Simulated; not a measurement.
input.yaml

```yaml
crystal:
  lattice:
    - [5.0977513849, 0.0, 0.0]
    - [-2.5488756925, 4.4147822015, 0.0]
    - [0.0, 0.0, 2.8936063647]
  atoms:
    - { symbol: Ge, position: [0.0, 1.0, 0.0] }
    - { symbol: Ge, position: [0.3333333333, 0.6666666667, 0.5] }
    - { symbol: Ge, position: [0.6666666667, 0.3333333333, 0.5] }
hamiltonian:
  xc: pbe
  pseudopotentials:
    kind: paw
    paw:
      Ge: "pseudopotentials/Ge.paw"
basis:
  ecutwfc: 420
  fft_grid_basis: typed
kpoints:
  mp_grid: { grid: [10, 10, 15], shift: [0, 0, 0] }
magnetization:
  spin_polarized: false
scf:
  occupations: { method: fermi_dirac, width: 0.1 }
output:
  stress: true
```

Output

```
Engine: dft, x86_64-unknown-linux-gnu
Pseudopotentials: kind: paw
Pseudopotential: Ge, paw, valence charge 14, recommended cutoff 420 eV (normal) 
Functional definition: PBE
  parameter kappa = 0.804
  parameter beta = 0.06672455060314922
  exchange = pbe_x(kappa = kappa, mu = beta*pi^2/3)
  correlation = pbe_c(beta = beta)
Crystal: 3 atoms, lattice volume = 65.122 Å³
Basis set: ecut = 420 eV, 1287 PW (Γ)
Bands: 25, of which v1, the nominal top of the filled ones, is band 21 counted from 1 (20 counted from 0)
Symmetry: 24 space group operations
Space group: P6/mmm (ITA 191), of the structure as read, at distance tolerance 4.0e-5 Å
k-points: 112 of 1500
Non-local potential: Ge, projectors of the file, l = 0: 2, l = 1: 2, l = 2: 3, l = 3: 1
PAW form: soft (Blöchl's): semilocal exchange-correlation on the pseudo side does not see the compensation charge
PAW one-centre angular grid: Ge, 590 points (default); XC on 64 Gauss nodes
Initial density: superposition of atomic densities (neutral atoms: chi_scale 0, normalization atom), corrected by the library's trained network
Initial wavefunctions: pseudopotential atomic-orbital guess
Functional: x = pbe(κ = 0.804, μ = 0.2195149727645171), c = pbe(β = 0.06672455060314922)
SCF iter   1: F=—  HF=-12883.855025 eV  |F-HF|=—  |Δ(HF+E_count)|=         —  Δρ=1.18e-3  dr2=1.78e-3  ethr=1.77e-3  ⟨swp⟩=5.6  Hψ=23023  notcnv=0  defer=49
automatic band count: the SCF goes on with 29 bands, as 25 were too few: the levels above may hold too much charge
SCF iter   2: F=—  HF=-12883.854271 eV  |F-HF|=—  |Δ(HF+E_count)|=   7.55e-4  Δρ=7.30e-4  dr2=6.06e-4  ethr=4.24e-6  ⟨swp⟩=2.0  Hψ=6242  notcnv=0  defer=70
SCF iter   3: F=—  HF=-12883.854239 eV  |F-HF|=—  |Δ(HF+E_count)|=   3.20e-5  Δρ=3.26e-4  dr2=1.22e-4  ethr=1.44e-6  ⟨swp⟩=2.0  Hψ=4965  notcnv=0  defer=70
SCF iter   4: F=—  HF=-12883.854226 eV  |F-HF|=—  |Δ(HF+E_count)|=   1.28e-5  Δρ=1.34e-4  dr2=8.88e-6  ethr=2.92e-7  ⟨swp⟩=2.0  Hψ=3614  notcnv=0  defer=70
SCF iter   5: F=—  HF=-12883.854219 eV  |F-HF|=—  |Δ(HF+E_count)|=   6.58e-6  Δρ=4.22e-5  dr2=1.27e-6  ethr=2.11e-8  ⟨swp⟩=2.0  Hψ=5481  notcnv=0  defer=70
SCF iter   6: F=—  HF=-12883.854219 eV  |F-HF|=—  |Δ(HF+E_count)|=   4.01e-7  Δρ=2.68e-5  dr2=2.43e-7  ethr=3.01e-9  ⟨swp⟩=2.0  Hψ=4816  notcnv=0  defer=70
SCF iter   7: F=-12883.854218 eV  HF=-12883.854218 eV  |F-HF|=1.66e-8  |Δ(HF+E_count)|=   3.05e-7  Δρ=5.57e-6  dr2=1.14e-8  ethr=2.38e-10  ⟨swp⟩=4.0  Hψ=10621  notcnv=0
SCF 1 converged in 7 iterations: F = -12883.854218 eV  dr2 = 1.14e-8
SCF converged after 7 iterations
Free energy (F): -12883.854218 eV
Harris-Foulkes:  -12883.854218 eV  (|F-HF|=1.66e-8)
Internal energy: -12883.803871 eV  (E = F + TS)
E sigma→0 (E₀):  -12883.829045 eV
Entropy (-TS):   -0.050347 eV (-16.782 meV/atom)
Fermi energy:    9.097017 eV
--- Per-component energies (eV) ---
  E_band       = -417.846095
  E_kinetic    = 325.636222
  E_local      = -6731.851229  (includes V_loc(G=0)·N_el)
  E_nonlocal   = 1243.333028
  E_hartree    = 2925.564195
  E_xc         = -224.260111
  E_vxc        = -190.065725  (∫ρ·V_xc dr)
  E_paw        = -6047.212132  (= ΣΔE_a)
  E_vpaw       = -916.033745  (= ΣTr[D̂ρ^β])
  E_aug_tail   = 0.000902  (compensation charges beyond the density's cutoff)
  E_ewald      = -4375.014746
  E_smearing   = -0.050347  (= −TS)
  E_closure    = -0.000000  (closes the sum)
  Σ components = -12883.854218   (vs F -12883.854218, Δ=0.00e0)
--- Stress (GPa, compression-positive) ---
       -5.488419       0.000000       0.000000
        0.000000      -5.488419       0.000000
        0.000000       0.000000      -5.438874
  P = ⅓ Tr σ = -5.4719 GPa (-54.719 kbar)
```

The PBE equation of state behind this (3 atoms in its input) took 15 s of wall time on one thread (processor not recorded). The program was a development build.
